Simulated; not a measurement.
## Trial structures of Ga2SnSe2: starts and ends

All numbers below come from an electronic-structure code, DFT PBE, scalar-relativistic, plane waves, PAW. All cells share a 420 eV cutoff and Γ-centred k meshes spaced at most about 0.3 Å⁻¹ (about 0.25 or finer for metals, 2π included). No spin polarisation in the final relaxations.

Each guess was relaxed in cell and atoms at zero pressure, within the symmetry of its start. Temperature and zero-point effects are left out. Coordination counts Se atoms around Ga and Sn (those within 1.25 times the shortest such distance or 1.15 times the sum of covalent radii, 1.27 where that leaves under three; a plus sign parts nearer from farther groups; the shortest distance is added where it exceeds 1.18 times the sum of covalent radii).

| guess | made from | start group | V start (Å³/atom) | end group | V end (Å³/atom) | coordination at the end | gap on mesh (eV) | E over the lowest end (meV/atom) |
| --- | --- | --- | --- | --- | --- | --- | --- | --- |
| 1 | Y2SeO2 type | P-3m1 | 22.4 | P-3m1 | 26.1 | Ga 3, Sn 6 from 4.1 Å | 0 | 0 |
| 2 | random cell | P6mm | 23.8 | ? | ? | ? | ? | ? |
| 3 | random cell | P4/mmm | 29.3 | P4/mmm | 24.9 | Ga 4, Sn 8 from 3.9 Å | 0 | 262 |
| 4 | NdGe2Ru2 type | I4/mmm | 23.4 | I4/mmm | 23.2 | Ga 4, Sn 8 from 3.4 Å | 0 | 130 |
| 5 | random cell | P-3m1 | 23.4 | P-3m1 | 27.1 | Ga 3, Sn 2 from 3.5 Å | 0 | 21 |

Guess 2 as it starts:

```cif
data_structure
_symmetry_space_group_name_H-M 'P6mm'
_symmetry_Int_Tables_number 183
_cell_length_a 4.3626
_cell_length_b 4.3626
_cell_length_c 7.2348
_cell_angle_alpha 90.000
_cell_angle_beta 90.000
_cell_angle_gamma 120.000
_cell_volume 119.24
loop_
_atom_site_label
_atom_site_type_symbol
_atom_site_symmetry_multiplicity
_atom_site_Wyckoff_symbol
_atom_site_fract_x
_atom_site_fract_y
_atom_site_fract_z
_atom_site_occupancy
Ga1 Ga 2 b 0.33333 0.66667 0.86390 1
Sn1 Sn 1 a 0.00000 0.00000 0.87469 1
Se1 Se 1 a 0.00000 0.00000 0.50113 1
Se2 Se 1 a 0.00000 0.00000 0.19624 1
```

**Question.** Fill in the missing row: what does this guess relax into, and where does it rank?

**Answer.** It ends in space group P6mm (No. 183), with a = 4.624 Å, c = 8.304 Å, 30.7 Å³/atom and no gap. It lies 0.46 eV/atom over the lowest end, above guess 3 and so the highest of the set. Counting Se atoms around Ga and Sn, this end has Ga 3 from 3.1 Å, Sn 1+1 and the lowest (guess 1) has Ga 3, Sn 6 from 4.1 Å. This end holds Se–Se pairs (shortest 2.50 Å); in the lowest (guess 1) the shortest Se–Se distance is 3.74 Å.

Space group P6mm (No. 183). a = 4.624 Å, b = 4.624 Å, c = 8.304 Å, α = 90.00°, β = 90.00°, γ = 120.00°
```json
{"atom": "Ga", "site": "2b", "symmetry": "3m.", "x": "0.3333", "y": "0.6667", "z": "0.9649"}
{"atom": "Sn", "site": "1a", "symmetry": "6mm", "x": "0.0000", "y": "0.0000", "z": "0.7614"}
{"atom": "Se", "site": "1a", "symmetry": "6mm", "x": "0.0000", "y": "0.0000", "z": "0.4550"}
{"atom": "Se", "site": "1a", "symmetry": "6mm", "x": "0.0000", "y": "0.0000", "z": "0.1536"}
```

Energies over the elements count from the elements' standard structures at the same level, with no fitted energy shifts. The references include grey tin.

**Question.** Is the lowest end bound against the elements?

**Answer.** Yes: its formation energy is −0.28 eV/atom. It lies below the elements, which doesn't yet make it stable against other compounds or structures.

Weakly bound directions are ill-defined at this level, which has no dispersion term (P-3m1 at 26.1 Å³/atom, P-3m1 at 27.1 Å³/atom), and this can change margins and order among such cells. The reference form of Se is held partly by dispersion forces, which this level lacks. Cells relaxed within their symmetry can be saddle points. A lower structure may well exist outside this small set. Some candidate types were left out of the draw beforehand, so a known form may be missing.

Time and hardware: 5 of the runs behind this (PBE cell relaxation; inputs of 5 atoms) needed 3.2 to 13 min of wall time each (median 5.8 min), on one thread of AMD EPYC (Zen 3). Launch command: `dft run input.yaml --threads 1 --pin off --max-ram 2560MiB --backend cpu --events-out ev --progress --plain --runs-dir out`. The hosts were shared, and the program was a development build.
